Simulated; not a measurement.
**Structure search for Si3B4**

These are results of DFT PBE, scalar-relativistic, plane waves, PAW, not measurements. Settings: cutoff 420 eV, Γ-centred meshes spaced at most about 0.3 Å⁻¹, and about 0.25 Å⁻¹ or finer for metals (2π included), Gaussian smearing. No spin polarisation.

The zero of energy is the elements' standard structures at the same level; no fitted shifts are applied.

All energies are static (0 K, no zero-point motion). The comparison covers the computed candidates alone. The k mesh leaves some 4 meV/atom of noise in the energy of each metallic cell.

Invented guesses were relaxed alike, and ends that match in structure were merged. ΔE counts from the first row. Coordination counts B atoms around Si (those within 1.25 times the shortest such distance or 1.15 times the sum of covalent radii). The ends were matched against large subsets of the Crystallography Open Database and the Materials Project, so a missing match doesn't prove that a structure is unreported.

```tsv
#	reached from	type and space group	atoms	Å³/atom	coordination	ΔE (meV/atom)	gap on mesh (eV)	in databases
1	3-, 4-connected net	P-43m (No. 215)	7	16.2	Si 4	0	0.00	no match
2	3-, 4-connected net	Fm-3m (No. 225)	14	12.1	Si 4	58	0.00	no match
3	Zr4Al3 type (P6/mmm)	P6/mmm (No. 191)	7	10.7	Si 4	63	0.00	no match
4	random cell	Pm-3m (No. 221)	7	10.2	Si 4	114	0.00	no match
5	3-, 4-connected net	Pm-3n (No. 223)	14	13.6	Si 4	476	0.00	no match
```

The lowest: Space group P-43m (No. 215), cubic, a = 4.843 Å. Si is surrounded by 4 B at 1.98 Å; B is surrounded by 3 Si at 1.98 Å and 3 B at 2.11 Å. Its energy over the elements is +0.69 eV/atom. It can't be a ground state, since the elements alone are lower. An observed structure of this formula, if there is one, may be missing.

```
Si B
1.0
     4.84278    0.00000    0.00000
     0.00000    4.84278    0.00000
     0.00000    0.00000    4.84278
Si B
3 4
Direct
  0.00000 0.00000 0.50000
  0.50000 0.00000 0.00000
  0.00000 0.50000 0.00000
  0.15440 0.15440 0.84560
  0.84560 0.84560 0.84560
  0.15440 0.84560 0.15440
  0.84560 0.15440 0.15440
```

The second: Space group Fm-3m (No. 225), cubic, a = 8.782 Å. Around Si lie 4 B at 2.01 Å; B is surrounded by 3 B at 1.87 Å and 3 Si at 2.01 Å. Counting B atoms around Si, the first and the second both have Si 4. The second holds B–B units of three or more atoms (shortest 1.87 Å); in the first the shortest B–B distance is 2.11 Å, near bonding range too. Cells relaxed within their symmetry can be saddle points.

```cif
data_structure
_symmetry_space_group_name_H-M 'Fm-3m'
_symmetry_Int_Tables_number 225
_cell_length_a 8.7823
_cell_length_b 8.7823
_cell_length_c 8.7823
_cell_angle_alpha 90.000
_cell_angle_beta 90.000
_cell_angle_gamma 90.000
_cell_volume 677.36
loop_
_atom_site_label
_atom_site_type_symbol
_atom_site_symmetry_multiplicity
_atom_site_Wyckoff_symbol
_atom_site_fract_x
_atom_site_fract_y
_atom_site_fract_z
_atom_site_occupancy
Si1 Si 24 d 0.25000 0.00000 0.75000 1
B1 B 32 f 0.10639 0.39361 0.60639 1
```

Some types were kept out of the candidates beforehand, so the set may lack a known form.
